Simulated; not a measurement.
Elements on the sites of an ideal fcc lattice, at a guessed lattice constant:

```xyz
16
Lattice="-3.9235 3.9235 -3.9235 3.9235 3.9235 3.9235 3.9235 -3.9235 -3.9235" Properties=species:S:1:pos:R:3 pbc="T T T"
Ni    0.0000    0.0000    0.0000
Ag    0.0000    0.0000   -3.9235
Ag    1.9618    1.9618   -3.9235
Ag    3.9235    1.9618   -1.9618
Ag    1.9618    3.9235    1.9618
Ir    1.9618   -1.9618   -3.9235
Ir    3.9235   -1.9618   -1.9618
Ir    1.9618    0.0000   -1.9618
Ir    3.9235    0.0000    0.0000
Ir   -1.9618    1.9618   -3.9235
Ir    0.0000    1.9618   -1.9618
Ir    1.9618    3.9235   -1.9618
Ir    1.9618    1.9618    0.0000
Ir    3.9235    1.9618    1.9618
Ir   -1.9618    3.9235   -1.9618
Ir    0.0000    3.9235    0.0000
```

Cell and atoms were relaxed without symmetry on coarser meshes and computed once more. Method: DFT PBE, scalar-relativistic, plane waves, PAW.

Settings: cutoff 420 eV, Γ-centred mesh 6×6×6 on the computed 16-atom cell, Gaussian smearing of 0.10 eV; no spin polarisation.

The relaxation ran on 3×3×3 k points with a smearing of 0.1 eV, from sites shaken by 0.02 Å.

What does the relaxation give?

A volume of 14.98 Å³/atom and no gap on the mesh. It lies 0.26 eV/atom above the elements' standard states (static lattices, no corrections for gases). The atoms leave their sites by 0.07 Å (root mean square) and 0.13 Å at most, and the cell stretches by up to 0.3 % at fixed volume.

```
Ni Ag Ir
1.0
    -3.90915    3.90900   -3.92725
     3.91095    3.90643    3.92288
     3.90481   -3.90464   -3.91854
Ni Ag Ir
1 4 11
Direct
  0.00633 0.01195 0.00613
  0.50031 0.99999 0.50013
  0.75398 0.50734 0.75381
  0.50560 0.75425 0.75296
  0.24929 0.75420 0.00154
  0.24058 0.00638 0.74882
  0.00617 0.24530 0.75295
  0.23975 0.24535 0.49265
  0.99309 0.49098 0.48506
  0.76643 0.00638 0.25783
  0.49872 0.25632 0.24391
  0.75511 0.74991 0.49094
  0.23901 0.47739 0.23883
  0.99547 0.74994 0.25926
  0.75826 0.25636 0.01272
  0.49852 0.49096 0.00618
```

Spin-orbit coupling is left out, which matters for the bands of heavy elements. Spin polarisation was left out, and a magnetic state may lie lower.

Cost: 2 runs of about 25 core-minutes in all (earlier runs that led there not counted), on Intel Xeon Platinum 8488C (Sapphire Rapids) (shared hosts).